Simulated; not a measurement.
SrBi: forces and stress of a distorted cell

Cell: generated SrBi in the rock-salt structure (cell doubled), strained and with atoms displaced, one atom being moved towards a neighbour.

PBE, full-potential LAPW, scalar relativity, no spin–orbit coupling, point nucleus. k-points 1×2×2 (shift 0.0, 0.5, 0.5 mesh steps), Fermi–Dirac smearing of 0.15 eV. The mesh is coarse, so the numbers hold for this sampling and aren't converged over the zone. For a metal, stress, forces and moments on so few k-points can be far from the converged ones. Spin-restricted. Atoms are numbered as listed.

Lattice vectors (Å):
```
-6.9790  0.1210  6.4702
-0.0364  3.5352  3.2593
-3.4609  3.4824  0.0892
```

```tsv
atom	x	y	z (fractional)
Bi1	0.2601	0.9191	0.8898
Sr2	0.5130	0.4381	0.3732
Bi3	0.7487	0.8895	0.9229
Sr4	0.0075	0.4197	0.3686
```

```json
{"atom": "Bi1", "Fx (eV/Å)": "0.232", "Fy (eV/Å)": "-0.107", "Fz (eV/Å)": "0.247"}
{"atom": "Sr2", "Fx (eV/Å)": "-0.170", "Fy (eV/Å)": "-0.060", "Fz (eV/Å)": "-1.300"}
{"atom": "Bi3", "Fx (eV/Å)": "0.253", "Fy (eV/Å)": "-0.036", "Fz (eV/Å)": "1.389"}
{"atom": "Sr4", "Fx (eV/Å)": "-0.314", "Fy (eV/Å)": "0.203", "Fz (eV/Å)": "-0.335"}
```

Stress xx yy zz yz xz xy in GPa, positive in compression: -0.87 -0.29 5.46 -0.14 -0.37 0.07.

* All-electron free energy E − TS (its zero hangs on the relativistic scheme and nucleus): -1344806.412 eV
* Pressure: 1.43 GPa
* Largest force: 1.412 eV/Å

## SrBi, all-electron reference calculation

Cell: generated SrBi built from the rock-salt structure (cell doubled) and then distorted.

Same method, mesh 1×2×2 with shift 0.0, 0.5, 0.5. Spin-restricted.

Extended XYZ with forces in eV/Å (energy in eV, pressure in GPa):

```xyz
4
Lattice="-6.2871 -0.1931 6.6505 0.1213 3.2203 3.3500 -3.1845 3.2365 -0.1375" Properties=species:S:1:pos:R:3:forces:R:3 pbc="T T T" free_energy=-1344805.3901 pressure=6.74
Bi   -2.3974    3.3293    5.6918    0.0647   -0.7213   -1.5695
Sr   -5.8212    6.2250    8.5116    1.6979    0.5109    1.5617
Bi   -5.6058    2.9548    8.7167    0.9150    0.1061   -0.1693
Sr   -8.3078    6.2467   12.0380   -2.6776    0.1043    0.1771
```

Stress xx yy zz yz xz xy in GPa, positive in compression: 11.40 6.39 2.44 -0.78 0.36 -0.15.
